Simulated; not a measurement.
# ¹⁷O NMR of the central transition in TaNO under strain

Cell: a structure deposited in the COD, relaxed with PBE at fixed cell and then changed (z stretched by 3 %, ions relaxed).

```
Ta N O
1.0
     4.99000    0.00000    0.00000
     0.00000    5.05000    0.00000
    -0.88509    0.00000    5.27784
Ta N O
4 4 4
Direct
  0.29343 0.04608 0.21754
  0.70657 0.54608 0.28246
  0.70657 0.95392 0.78246
  0.29343 0.45392 0.71754
  0.44485 0.75594 0.47479
  0.55515 0.25594 0.02521
  0.55515 0.24406 0.52521
  0.44485 0.74406 0.97479
  0.06072 0.32115 0.35176
  0.93928 0.82115 0.14824
  0.93928 0.67885 0.64824
  0.06072 0.17885 0.85176
```

Sites (sets of like atoms) are named by element and the number of their first atom in this list.

The numbers come from a DFT calculation (PBE, plane waves and PAW, scalar-relativistic, 420 eV cutoff, Γ-centred 6×6×6 k-points, Fermi–Dirac smearing 0.02 eV).

¹⁷O has I = 5/2 and Q = -25.58 mb (Pyykkö 2018); at 14.1 T its Larmor frequency is ν₀ = 81.4 MHz. Only the quadrupole interaction is simulated: positions count from each site's isotropic chemical shift, and J coupling is left out, as are shift anisotropy and dipolar coupling, which fast spinning averages.

Question: Simulate the second-order pattern (fast magic-angle spinning, Gaussian broadening 0.04 kHz) of site O (3 Ta at 2.02–2.21 Å).

Answer: The calculation gives C_Q = 1.91 MHz and η = 0.85, so ν_Q = 0.286 MHz and the centre of gravity lies at -4.07 ppm (-0.332 kHz).

| offset (kHz) | height |
| --- | --- |
| -0.7902 | 0 |
| -0.7633 | 2 |
| -0.7364 | 7 |
| -0.7095 | 12 |
| -0.6826 | 18 |
| -0.6557 | 20 |
| -0.6288 | 21 |
| -0.6019 | 23 |
| -0.5750 | 24 |
| -0.5481 | 25 |
| -0.5212 | 27 |
| -0.4943 | 29 |
| -0.4674 | 32 |
| -0.4405 | 40 |
| -0.4136 | 69 |
| -0.3867 | 100 |
| -0.3598 | 100 |
| -0.3329 | 97 |
| -0.3060 | 83 |
| -0.2791 | 66 |
| -0.2522 | 56 |
| -0.2253 | 50 |
| -0.1984 | 45 |
| -0.1715 | 42 |
| -0.1446 | 39 |
| -0.1177 | 37 |
| -0.0908 | 34 |
| -0.0639 | 33 |
| -0.0370 | 30 |
| -0.0102 | 20 |
| 0.0167 | 5 |
| 0.0436 | 0 |

Without spin–orbit coupling the gradients at and beside Ta can be off by some per cent, at some sites by more.

Timing: the run behind this (12 atoms in its input) needed 45 s (wall time) on 4 threads of Arm Neoverse V1, with a peak memory of 0.89 GiB. Launch command: `dft run input.yaml --threads 4 --pin off --max-ram 8192MiB --backend cpu --events-out ev --progress --plain --runs-dir out`. The host was shared, and the program was a development build.
